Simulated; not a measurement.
# YTl$_{2}$Rh$_{2}$: input and output

The input, for the program (plane waves, PAW):

```yaml
crystal:
  lattice:
    - [0.0, 4.44944719, 0.0]
    - [4.44944719, 0.0, 0.0]
    - [2.22472359, 2.22472359, -5.55370507]
  atoms:
    - { symbol: Tl, position: [0.38, 0.38, 0.24] }
    - { symbol: Tl, position: [0.62, 0.62, 0.76] }
    - { symbol: Rh, position: [0.75, 0.25, 0.5], spin: 1, spin_axis: [0.34854, 0.34854, -0.87008] }
    - { symbol: Rh, position: [0.25, 0.75, 0.5], spin: -1, spin_axis: [0.34854, 0.34854, -0.87008] }
    - { symbol: "Y", position: [0.0, 0.0, 0.0] }
  symmetry: { tolerance: 0.0003 }
kpoints:
  mp_grid: { grid: [6, 6, 6], shift: [0, 0, 0] }
  band_path:
    path:
      - [0.0, 0.0, 0.0]
      - [0.5, 0.5, 0.5]
      - [0.5, 0.5, 0.25]
      - [0.0, 0.5, 0.0]
      - [0.0, 0.0, 0.0]
      - [0.0, 0.0, -0.5]
      - [0.0, 0.41976636, -0.29011682]
      - [0.0, 0.58023364, 0.29011682]
      - [0.0, 0.0, 0.0]
      - [0.5, 0.5, 0.5]
      - [0.41976636, 0.58023364, 0.5]
    npoints: 7
magnetization:
  noncollinear: true
  spin_orbit: false
scf:
  occupations: { method: fermi_dirac, width: 0.0108 }
  lower_state_search: "off"
  max_iter: 200
hamiltonian:
  pseudopotentials: { kind: paw }
  xc: pbe
basis:
  ecutwfc: 420
  fft_grid_basis: typed
output:
  forces: true
  stress: true
  eigenvalues: true
  bader: true
  populations: true
  elf: true
  write_potential: true
  volumetric_format: npy
  dos:
    e_range: [-12, 8]
    de: 0.05
    projected: { site_lists: { Rh: [Rh], Tl: [Tl], "Y": ["Y"] } }
    method: { smearing: { sigma: 0.1, scheme: gaussian } }
checkpoint:
  read: saved_state
```

Run as

```sh
dft run input.yaml --threads 2 --pin off --max-ram 5120MiB --backend cpu --events-out ev --progress --plain --runs-dir out
```

The run starts from an earlier solution of this cell. The state carries no moments; the state need not be the lowest.

Output (shortened):

```
SCF iter   1: F=—  Δρ=6.58e-3  dr2=3.98e-3  dr2_m=8.20e-5  |M|=3.04e-20 ∫|m|=1.04e-3 μB
SCF iter   2: F=—  Δρ=4.63e-3  dr2=1.64e-3  dr2_m=4.03e-5  |M|=3.54e-20 ∫|m|=7.72e-4 μB
SCF iter   3: F=—  Δρ=1.37e-3  dr2=1.81e-4  dr2_m=1.98e-5  |M|=3.55e-20 ∫|m|=6.01e-4 μB
SCF iter   4: F=—  Δρ=2.15e-4  dr2=2.52e-5  dr2_m=9.71e-6  |M|=2.42e-20 ∫|m|=4.62e-4 μB
SCF iter   5: F=—  Δρ=1.20e-4  dr2=3.14e-6  dr2_m=4.78e-6  |M|=1.83e-20 ∫|m|=3.59e-4 μB
SCF iter   6: F=—  Δρ=5.95e-5  dr2=1.36e-6  dr2_m=3.38e-9  |M|=3.20e-20 ∫|m|=1.21e-4 μB
SCF iter   7: F=-39542.8718 eV  Δρ=1.13e-5  dr2=6.01e-8  dr2_m=2.24e-9  |M|=1.78e-20 ∫|m|=1.00e-4 μB
SCF iter   8: F=-39542.8718 eV  Δρ=7.01e-6  dr2=2.28e-8  dr2_m=1.54e-9  |M|=1.77e-20 ∫|m|=8.19e-5 μB
SCF iter   9: F=-39542.8718 eV  Δρ=2.52e-6  dr2=3.92e-9  dr2_m=1.08e-9  |M|=1.09e-20 ∫|m|=6.72e-5 μB
SCF iter  10: F=-39542.8718 eV  Δρ=1.58e-6  dr2=1.29e-9  dr2_m=7.58e-10  |M|=8.89e-21 ∫|m|=5.52e-5 μB
SCF iter  11: F=-39542.8718 eV  Δρ=1.27e-6  dr2=8.83e-10  dr2_m=5.34e-10  |M|=5.19e-21 ∫|m|=4.55e-5 μB
SCF iter  12: F=-39542.8718 eV  Δρ=2.91e-7  dr2=7.91e-11  dr2_m=2.82e-11  |M|=3.37e-22 ∫|m|=7.83e-6 μB
site 0: m = (+0.0000, +0.0000,  0.0000) μB, |m| = 0.0000 μB  (R = 1.09 Å)
  site 1: m = ( 0.0000,  0.0000,  0.0000) μB, |m| = 0.0000 μB  (R = 1.09 Å)
  site 2: m = ( 0.0000,  0.0000, +0.0000) μB, |m| = 0.0000 μB  (R = 1.09 Å)
  site 3: m = (+0.0000, +0.0000,  0.0000) μB, |m| = 0.0000 μB  (R = 1.09 Å)
  site 4: m = (+0.0000, +0.0000, +0.0000) μB, |m| = 0.0000 μB  (R = 1.41 Å)
Free energy (F): -39542.8718 eV
Harris-Foulkes:  -39542.8718 eV  (|F-HF|=0.00e0)
Internal energy: -39542.8705 eV  (E = F + TS)
E sigma→0 (E₀):  -39542.8711 eV
Entropy (-TS):   -0.0013 eV (-0.258 meV/atom)
Fermi energy:    13.7967 eV
--- Stress (GPa, compression-positive) ---
        0.5111       0.0000       0.0000
        0.0000       0.5111       0.0000
        0.0000       0.0000       4.7688
  P = ⅓ Tr σ = 1.9304 GPa (19.304 kbar)
--- Bader charges: 5 sites ---
  site symbol  charge [e]  shift [e]  m_x [muB]  m_y [muB]  m_z [muB]
     0     Tl     -0.3039     0.0002     0.0000     0.0000     0.0000
     1     Tl     -0.3039     0.0002     0.0000     0.0000     0.0000
     2     Rh     -0.5434     0.0002     0.0000     0.0000     0.0000
     3     Rh     -0.5434     0.0002     0.0000     0.0000     0.0000
     4      Y      1.6945     0.0000     0.0000     0.0000     0.0000
```

Origin: a known structure type with other elements, at an estimated volume, so it need not be a known compound.

It took 2.1 min on 2 threads of Intel(R) Xeon(R) Platinum 8259CL CPU @ 2.50GHz (Skylake/Cascade Lake), with other jobs on the host, peak memory 1.2 GiB, starting from a saved density.
